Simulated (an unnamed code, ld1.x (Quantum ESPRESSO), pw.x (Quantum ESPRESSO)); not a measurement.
## aluminium (Al): does the TM potential hold in the solid?

```json
{
  "Element": "aluminium",
  "Generator": "ld1.x (Quantum ESPRESSO) 7.5",
  "Type": "norm-conserving Troullier–Martins (Kleinman–Bylander form)",
  "Functional": "PBEsol",
  "Relativity": "scalar-relativistic",
  "Frozen core": "[Ne]",
  "Valence charge": "3",
  "Reference configuration": "3s2 3p1",
  "Partial waves": "3p (bound): rc 2.75 bohr; 3d channel at 0.15 Ry: rc 2.45 bohr; 3s (bound): rc 1.90 bohr",
  "Local potential": "the s channel",
  "Core correction": "a·sin(br)/r model core inside 1.25 bohr"
}
```

Atomic tests: cutoffs needed: 10 Ry and 30 Ry (the cutoffs (Ry, on a coarse ladder) from which the occupation-weighted sum of valence levels, in a spherical-Bessel basis at the reference potential, stays within 10 and 1 mRy of its value at 400 Ry); ghost test: no extra level below or beside the all-electron valence levels (p, d, s, f tested) (spherical-Bessel basis up to 400 Ry, 20 bohr box); largest excitation error: +11 meV (all-electron minus pseudo) for 3s1 3p0, out of 7 test configurations.

Crystal test: fcc Al in pw.x 7.5, no spin, 14³ k-points, Fermi–Dirac smearing 0.01 Ry, cutoffs 50/200 Ry. The reference is all-electron LAPW (unnamed code) with the same functional, mesh and smearing; V0 and B0 come from Birch–Murnaghan fits to the pressures at five volumes. Errors are pseudo minus all-electron; Δ is the rms difference of the E(V) curves that follow from these fits, minima aligned, over ±6 % about the mean V0. Mesh and smearing are coarse, so the numbers serve the comparison and aren't converged zero-temperature values; the lattice is a test structure that the element need not adopt.

All-electron: a0 = 4.015 Å (V0 = 16.18 Å³/atom), B0 = 81.2 GPa.

Problem. How far does the potential miss the all-electron equation of state?

Solution. mean pressure error (GPa): -0.80; a0 (Å): 4.001; a0 error (%): -0.33; B0 error (%): +1.1; Δ (meV/atom): 2.9.

```json
{"V (Å³/atom)": "15.397", "P all-electron (GPa)": "4.49", "P pseudo (GPa)": "3.54"}
{"V (Å³/atom)": "15.802", "P all-electron (GPa)": "2.01", "P pseudo (GPa)": "1.15"}
{"V (Å³/atom)": "16.207", "P all-electron (GPa)": "-0.16", "P pseudo (GPa)": "-0.95"}
{"V (Å³/atom)": "16.612", "P all-electron (GPa)": "-2.03", "P pseudo (GPa)": "-2.76"}
{"V (Å³/atom)": "17.017", "P all-electron (GPa)": "-3.66", "P pseudo (GPa)": "-4.34"}
```

Problem. At the middle volume, how do free energy and pressure move when the wave cutoff is lowered (ecutrho kept at four times it)?

Solution.

| cutoff (Ry) | shift of F (meV/atom) | shift of P (GPa) |
| --- | --- | --- |
| 22 | +30.2 | -0.45 |
| 30 | +4.9 | -0.03 |
| 40 | +0.7 | -0.01 |

The 8 pw.x runs together took about 38 s on one core of a shared server CPU.
